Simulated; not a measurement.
# Si3B5, before and after

The guess for Si3B5 was proposed by analogy with related compounds (R3m, No. 160). Its size is a guess.

start:

Space group R3m:H (No. 160). a = 3.050 Å, b = 3.050 Å, c = 29.860 Å, α = 90.00°, β = 90.00°, γ = 120.00°
| atom | site | symmetry | x | y | z |
| --- | --- | --- | --- | --- | --- |
| Si | 3a | 3m | 0.0000 | 0.0000 | 0.0000 |
| Si | 3a | 3m | 0.6667 | 0.3333 | 0.2708 |
| Si | 3a | 3m | 0.0000 | 0.0000 | 0.2500 |
| B | 3a | 3m | 0.3333 | 0.6667 | 0.1667 |
| B | 3a | 3m | 0.3333 | 0.6667 | 0.1042 |
| B | 3a | 3m | 0.6667 | 0.3333 | 0.0833 |
| B | 3a | 3m | 0.6667 | 0.3333 | 0.0208 |
| B | 3a | 3m | 0.0000 | 0.0000 | 0.1875 |

These are results of DFT PBE, scalar-relativistic, plane waves, PAW, not measurements. Cutoff 420 eV, Gaussian smearing, Γ-centred meshes. Cell and atoms relax first on a coarse mesh, the cell is then made exact in the group found at 0.06 to 0.08 Å, and last on a converged mesh; the steps can't lower the symmetry of their start. No spin polarisation.

end:

Space group R3m:H (No. 160). a = 3.093 Å, b = 3.093 Å, c = 31.120 Å, α = 90.00°, β = 90.00°, γ = 120.00°
```json
{"atom": "Si", "site": "3a", "symmetry": "3m", "x": "0.6667", "y": "0.3333", "z": "0.3162"}
{"atom": "Si", "site": "3a", "symmetry": "3m", "x": "0.0000", "y": "0.0000", "z": "0.0591"}
{"atom": "Si", "site": "3a", "symmetry": "3m", "x": "0.6667", "y": "0.3333", "z": "0.1180"}
{"atom": "B", "site": "3a", "symmetry": "3m", "x": "0.3333", "y": "0.6667", "z": "0.1492"}
{"atom": "B", "site": "3a", "symmetry": "3m", "x": "0.3333", "y": "0.6667", "z": "0.2037"}
{"atom": "B", "site": "3a", "symmetry": "3m", "x": "0.0000", "y": "0.0000", "z": "0.2351"}
{"atom": "B", "site": "3a", "symmetry": "3m", "x": "0.0000", "y": "0.0000", "z": "0.2887"}
{"atom": "B", "site": "3a", "symmetry": "3m", "x": "0.6667", "y": "0.3333", "z": "0.2134"}
```

The symmetry stays R3m (No. 160). The volume per atom grows by 7.1 %, from 10.0 to 10.7 Å³. The shortest distance goes from 1.87 Å (Si–B, B–B and Si–Si) to 1.67 Å (B–B).

| Quantity | Value |
| --- | --- |
| Volume per atom | 10.74 Å³ |
| Density | 2.67 g/cm³ |
| Formation energy | +0.49 eV/atom |
| Gap on the 12×12×12 mesh of the 8-atom cell | 0 eV (a metal) |

Formation energies are uncorrected and refer to the elements' standard structures at the same level. A positive value: parting into the elements would lower its energy.

The last run used Gaussian smearing of 0.10 eV. The cell is a metal run without spin; a magnetic state may lie lower. A structure relaxed within its symmetry needn't be a true minimum. Another cell of the same search, in C2, lies 200 meV/atom lower, so this cell isn't the stable form at this level.

Time and hardware: 3 of the runs behind this (PBE cell relaxation; inputs of 8 atoms) needed 29 to 74 s of wall time each, on one thread of AMD EPYC 9R45 (Zen 5). Launch command: `dft run input.yaml --threads 1 --pin off --max-ram 2560MiB --backend cpu --events-out ev --progress --plain --runs-dir out`. The hosts were shared, and the program was a development build.
